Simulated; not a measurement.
Level of theory: DFT PBE, scalar-relativistic, plane waves, PAW. All cells share a 420 eV cutoff and Γ-centred k meshes spaced about 0.3 Å⁻¹ or finer (0.25 for metals, 2π included). No spin polarisation.

Temperature and zero-point effects are left out.

Two forms of TeW were relaxed alike.

A. Space group P4/nmm (No. 129), tetragonal, a = 3.903 Å, c = 7.503 Å. Te is surrounded by 4 W at 2.77 Å; W is surrounded by 4 W at 2.76 Å and 4 Te at 2.77 Å.

B. Space group R-3m (No. 166), trigonal, a = 3.337 Å, c = 30.719 Å. Around Te lie 3 W at 2.84 Å and 6 Te at 3.34 Å; around W lie 3 W at 2.64 Å, 3 Te at 2.84 Å and 6 W at 3.34 Å.

**Question.** Which would you expect to be lower, and how large is the difference?

**Answer.** A is lower, by 114 meV/atom. A has space group P4/nmm (No. 129), 28.6 Å³/atom and no gap on its mesh; B has space group R-3m (No. 166), 24.7 Å³/atom and no gap. Counting Te atoms around W (those within 1.25 times the shortest such distance or 1.15 times the sum of covalent radii, 1.27 where that leaves under three), A has W 4 and B has W 3. Even the lower one lies +0.27 eV/atom against the reference forms of the elements (uncorrected), so neither is stable at this level. Both come from trial cells of a structure search, whose lowest cell (P6_3/m, 30.1 Å³/atom) lies 0.31 eV/atom below the lower of the two.

Weakly bound directions are ill-defined at this level, which has no dispersion term (P4/nmm, R-3m), and this can change margins and order among such cells. These runs have no spin–orbit coupling, which can matter for Te and W. Cells relaxed within their symmetry can be saddle points. Some candidate types were left out of the draw beforehand, so a known form may be missing.

Timing: 3 of the runs behind this (PBE cell relaxation; inputs of 4 to 12 atoms) took 81 s to 6.2 min of wall time each, on one thread of Intel Xeon 6975P-C (Granite Rapids). Launch command: `dft run input.yaml --threads 1 --pin off --max-ram 2560MiB --backend cpu --events-out ev --progress --plain --runs-dir out`. The hosts were shared, so the times are rough. The program was a development build.
